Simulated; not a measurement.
# GdRh (CsCl-type structure)

The computed numbers are results of PBEsol, scalar-relativistic (collinear spin) in a plane-wave PAW code at 420 eV, Γ-centred 10×10×10 mesh, 0.05 eV Gaussian smearing. The datasets are the program's generated set soft_2.

```
Gd Rh
1.0
     3.40498    0.00000    0.00000
     0.00000    3.40498    0.00000
     0.00000    0.00000    3.40498
Gd Rh
1 1
Direct
  0.00000 0.00000 0.00000
  0.50000 0.50000 0.50000
```

The start was a prototype's sites filled with these elements; the Crystallography Open Database holds the compound in this structure.

Magnetic state: ferromagnetic, site spin moments Gd 6.95; Rh -0.12 μB.

Cell and atoms are those of this level's equilibrium.

Path: Γ–X–M–Γ–R–X | R–M, with Γ = (0.000, 0.000, 0.000), X = (0.000, 0.500, 0.000), M = (0.500, 0.500, 0.000), R = (0.500, 0.500, 0.500) in reciprocal vectors of the calculation's cell.

Bands as a text map, energy in eV from the Fermi level (dashes), each leg drawn with the same width, + spin up, o spin down, # both:
```
  2.86 |  oo   oo++#++++ ooo    o         #o      +#+
  2.57 |oo  o+   +  +# o+   oooo         o        o  
  2.29 |  #+  + + o   ++++#o     o      #o         ++
  2.00 |++ o+o +   +o+  o+ ++++++        +++     o   
  1.71 |  + o o  o     + o++     +     o+         +  
  1.43 |   #o#oooooooooo##oo   oo oo ooooooo   oooooo
  1.14 |oooooooooo#o#oooooooooooooooooo#o#ooooooooooo
  0.86 |   o#o# ooo  oooooo       #o o   oo  ooo #ooo
  0.57 |     +o#++  o               o #   +#o        
  0.29 |       oo+ #  #                  +#o    #####
  0.00 |------+++o####-#-----------o-o-##o-+---##----
 -0.29 |          o                + +#+o     #      
 -0.57 |          +   + +           +#+ +o  +##++++++
 -0.86 |         o   #o+o          oo    +  oo#oooooo
 -1.14 |     +++++  #  o             #     + o       
 -1.43 |   ++   #       +#++  ++  o#+#o   # ++       
 -1.71 |########## #    o+#####o+ #  ++#++##  o      
 -2.00 |     ooooo#      o##   #oo    # o#oo  +      
 -2.29 |      oo +o#    ##      #+o######  o###      
 -2.57 |     o+##o  ##o##        #+# +oo++##  +##oooo
 -2.86 |     +o++#    +   #     #o#   ####++   +o++++
 -3.14 |    # #oo##      #+            +# oo    #o   
 -3.43 |   #oo    o#o   # o#   #o               ++o  
 -3.71 |  #o +     #+#o##o o+ # +                #+oo
 -4.00 |###+#+++++++##+#++#+##++++++++++++++++++++#++
 -4.29 | +++++++++++++#++++++ +++       ++++      +##
 -4.57 |    +             +    o                     
 -4.86 |   o               o   +                     
        Γ      X      M      Γ      R      XR       M
```

By these bands, is it a metal or an insulator, and if it has a gap, where are the band edges on this path?

A metal: bands cross the Fermi level.

Without a U the 4f levels of Gd lie too near the Fermi level, so their share of the states there, and what hangs on it, is overstated. Scalar-relativistic only: spin–orbit splittings of the heavy atoms' levels are missing. Site moments are of spin, integrated over atomic spheres. No antiparallel order was tried.

The run behind this (2 atoms in its input, 2 SCF iterations) took 12 s on 4 threads (processor not recorded). Command: `dft run input.yaml --threads 4 --pin off --max-ram 4096MiB --backend cpu --events-out ev --progress --plain --runs-dir out`. The program was a development build.
